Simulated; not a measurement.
# FeAgO2: the cost of one run

Computed with an electronic-structure code (DFT PBE+U (U_eff = 4 eV on Fe 3d), scalar-relativistic, plane waves, PAW, unless a step's input says otherwise).

**1. Starting point**

The structure is trigonal, space group R-3m (No. 166). Conventional cell: a = 3.039 Å, b = 3.039 Å, c = 18.590 Å, α = 90.00°, β = 90.00°, γ = 120.00°. Fe (site symmetry -3m) has 6 O at 2.04 Å as nearest neighbours. Ag (site symmetry -3m) has 2 O at 2.07 Å as nearest neighbours. Around O (site symmetry 3m) lie 3 Fe at 2.04 Å and 1 Ag at 2.07 Å.

As a file:

```cif
data_structure
_symmetry_space_group_name_H-M 'P 1'
_symmetry_Int_Tables_number 1
_cell_length_a 6.4403
_cell_length_b 6.4403
_cell_length_c 6.4403
_cell_angle_alpha 27.295
_cell_angle_beta 27.295
_cell_angle_gamma 27.295
_cell_volume 49.57
loop_
_atom_site_label
_atom_site_type_symbol
_atom_site_fract_x
_atom_site_fract_y
_atom_site_fract_z
_atom_site_occupancy
Fe1 Fe 0.50000 0.50000 0.50000 1
Ag1 Ag 0.00000 0.00000 0.00000 1
O1 O 0.11120 0.11120 0.11120 1
O2 O 0.88880 0.88880 0.88880 1
```

The moments start at Fe 5.00 μB.

**2. First run, at the start cell**

Input file input.yaml:

```yaml
crystal:
  lattice:
    - [1.51955, 0.8773126015, 6.1966666667]
    - [-1.51955, 0.8773126015, 6.1966666667]
    - [0.0, -1.7546252031, 6.1966666667]
  atoms:
    - { symbol: Fe, position: [0.5, 0.5, 0.5], spin: 5.0 }
    - { symbol: Ag, position: [0.0, 0.0, 0.0] }
    - { symbol: O, position: [0.1112, 0.1112, 0.1112] }
    - { symbol: O, position: [0.8888, 0.8888, 0.8888] }
basis:
  ecutwfc: 420
  ecutrho_ratio: 4
kpoints:
  mp_grid: { grid: [5, 5, 5] }
hamiltonian:
  xc: pbe
  hubbard: { sites: [{ species: Fe, l: d, u_eff: 4.0 }] }
  pseudopotentials: { kind: paw, frozen_core: stored }
scf:
  occupations: { method: gaussian, width: 0.05 }
output:
  forces: true
  stress: true
  eigenvalues: true
  populations: true
  hubbard: { sites: [{ species: Fe, l: d }] }
magnetization:
  spin_polarized: true
```

Launch:

```sh
$ dft run input.yaml --threads 2 --pin off --max-ram 5120MiB --backend cpu --events-out ev --progress --plain --runs-dir out
```

Q: Estimate wall time and peak memory on 2 threads of Intel Xeon at 2.70GHz, shared host.

About 7.5 s, with a peak of 0.42 GiB.
